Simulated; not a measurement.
**Calculated coordination and ¹⁸¹Ta quadrupole coupling for Ta5N6 under strain**

Cell: a COD entry, relaxed with PBE at fixed cell and then changed (z stretched by 1 %, ions relaxed).

```
CELL_PARAMETERS angstrom
5.17600 0.00000 0.00000
-2.58800 4.48255 0.00000
0.00000 0.00000 10.45653
ATOMIC_POSITIONS crystal
Ta 0.33333 0.66667 0.00000
Ta 0.66667 0.33333 0.50000
Ta 0.66667 0.33333 0.00000
Ta 0.33333 0.66667 0.50000
Ta 0.32482 0.00000 0.25000
Ta 0.32482 0.32482 0.75000
Ta 0.00000 0.32482 0.25000
Ta 0.67518 0.00000 0.75000
Ta 0.67518 0.67518 0.25000
Ta 0.00000 0.67518 0.75000
N 0.33872 0.00000 0.62186
N 0.33872 0.33872 0.12186
N 0.00000 0.33872 0.62186
N 0.66128 0.00000 0.12186
N 0.66128 0.66128 0.62186
N 0.00000 0.66128 0.12186
N 0.00000 0.66128 0.37814
N 0.66128 0.66128 0.87814
N 0.66128 0.00000 0.37814
N 0.00000 0.33872 0.87814
N 0.33872 0.33872 0.37814
N 0.33872 0.00000 0.87814
```

Atoms are numbered from 1 in the order listed; like atoms form one site, named after its first atom.

All values are calculated (DFT, PBE, plane waves and PAW, scalar-relativistic, 420 eV cutoff, Γ-centred 8×8×4 k-points, Fermi–Dirac smearing 0.05 eV), not measured.

Q(¹⁸¹Ta) = 3170 mb.

Question: Rank these Ta sites by |C_Q|, smallest first.
A. Ta1: 6 N at 2.13 Å
B. Ta5: 6 N at 2.18–2.20 Å

Answer: A (119 MHz, η = 0.00), B (791 MHz, η = 0.16).

An axis of threefold or higher order runs through Ta1, so V_zz lies along it and η is zero.

The run finds no gap above 0.1 eV (a metal, or nearly one), so the gradients can move by 10 % or more with the k-mesh. Without spin–orbit coupling the gradients at and beside Ta can be off by some per cent, at some sites by more. With these PAW files V_zz is typically within 2 to 3 % of all-electron values, but misses above 10 % occur on Ta.

Time and hardware: the run behind this (22 atoms in its input) took 15 s of wall time on 4 threads of AMD EPYC 9R45 (Zen 5), with a peak memory of 1.4 GiB. Command: `dft run input.yaml --threads 4 --pin off --max-ram 8192MiB --backend cpu --events-out ev --progress --plain --runs-dir out`. The host was shared, so the time is rough. The program was a development build.
